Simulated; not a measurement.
An ordered 8-atom cell of Ga2AsP on the wurtzite lattice (Cm), relaxed with r2SCAN. The symmetry is Cm (No. 8, monoclinic); a = 14.586 Å, b = 3.919 Å, c = 6.782 Å, β = 117.7° in the conventional setting, 21.46 Å³ an atom. P has 4 Ga at 2.38–2.39 Å; P has 4 Ga at 2.36–2.39 Å; Ga has 3 P at 2.39 Å and 1 As at 2.45 Å; Ga has 2 P at 2.38–2.39 Å and 2 As at 2.43 Å; As has 4 Ga at 2.43–2.44 Å; As has 4 Ga at 2.42–2.45 Å; Ga has 1 P at 2.36 Å and 3 As at 2.42–2.44 Å; Ga has 2 P at 2.38 Å and 2 As at 2.43–2.44 Å.

```cif
data_structure
_symmetry_space_group_name_H-M 'Cm'
_symmetry_Int_Tables_number 8
_cell_length_a 14.5865
_cell_length_b 3.9188
_cell_length_c 6.7822
_cell_angle_alpha 90.000
_cell_angle_beta 117.661
_cell_angle_gamma 90.000
_cell_volume 343.37
loop_
_atom_site_label
_atom_site_type_symbol
_atom_site_symmetry_multiplicity
_atom_site_Wyckoff_symbol
_atom_site_fract_x
_atom_site_fract_y
_atom_site_fract_z
_atom_site_occupancy
P1 P 2 a 0.99842 0.00000 0.66421 1
P2 P 2 a 0.75129 0.50000 0.58499 1
Ga1 Ga 2 a 0.81344 0.00000 0.48496 1
Ga2 Ga 2 a 0.56634 0.50000 0.40648 1
As1 As 2 a 0.50103 0.00000 0.16901 1
As2 As 2 a 0.74808 0.00000 0.08084 1
Ga3 Ga 2 a 0.81219 0.50000 0.97359 1
Ga4 Ga 2 a 0.55920 0.00000 0.88592 1
```

The questions ask for values computed with a PAW code on this geometry. No spin polarisation and no zero-point or thermal motion; the cell was built from a prototype and may be hypothetical.

Question: What gap does PBE give, and where are the band edges?

Answer: With PBE the gap is 0.98 eV and direct, at Γ.

Question: What does r2SCAN give for the gap (8×8×4 mesh)?

Answer: The r2SCAN gap is direct at Γ: 1.35 eV. The gap differs by +0.37 eV from PBE's.

Question: Estimate the gap with HSE06 on 4×4×4.

Answer: The HSE06 gap is direct at Γ: 1.76 eV. The gap differs by +0.78 eV from PBE's.

Question: Estimate the gap with PBE0 on 4×4×4.

Answer: PBE0 gives a direct gap of 2.40 eV at Γ. The gap differs by +1.42 eV from PBE's.

Question: Roughly how does the cost of the PBE0 run (4×4×4) compare with r2SCAN's (8×8×4)?

Answer: About 7 times as much (23 core-minutes against 3 core-minutes, on 4 threads of Arm Neoverse V1, on a shared host).

Question: What do these levels agree on?

Answer: r2SCAN covers 47 % of the step from PBE to HSE06, while HSE06 needs about 7 times r2SCAN's rough cost (on a coarser mesh). All these functionals give a gap of the same kind, direct.

The runs are scalar-relativistic, without spin-orbit coupling.
